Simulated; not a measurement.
Structures of Ge2As3: which is lowest?

Plane-wave DFT with scalar-relativistic PAW potentials, cutoff 420 eV, Γ-centred meshes chosen by cell and gap, Gaussian smearing with energies taken to zero width. Every cell was relaxed (cell and atoms) in a run of its own, within the symmetry of its start. Functional: PBE.

Relaxed structures (starts from databases or built by putting these elements on another compound's sites):
A. Pn-3m, 10 atoms in the computed cell, a = 6.245 Å; sites (symmetry × multiplicity) Ge .-3m × 4, As -42.m × 6; start: built
B. P-3m1, 5 atoms in the computed cell, a = 4.499 Å, c = 6.809 Å; sites (symmetry × multiplicity) Ge 3m. × 2, As -3m. × 1 + 3m. × 2; start: built

Task: Rank them by energy. Could pressure change the order?

Result:
| structure | group | E − E(lowest) (meV/atom) | V (Å³/atom) | gap on mesh (eV) |
| --- | --- | --- | --- | --- |
| B | P-3m1 | 0.0 | 23.88 | 0.00 |
| A | Pn-3m | 119 | 24.35 | 0.00 |

B is lowest, 119 meV/atom under A. The lowest is also the densest of these, so pressure wouldn't bring one of the others in at first order. Other structures may lie lower than all of these, and vibrations aren't counted.

Timing: two timed runs behind this (PBE cell relaxation; inputs of 5 to 10 atoms) needed 2 min of wall time each, on one thread of Intel Xeon Platinum 8259CL (Skylake/Cascade Lake). Launch command: `dft run input.yaml --threads 1 --pin off --max-ram 2560MiB --backend cpu --events-out ev --progress --plain --runs-dir out`. The hosts were shared, and the program was a development build.
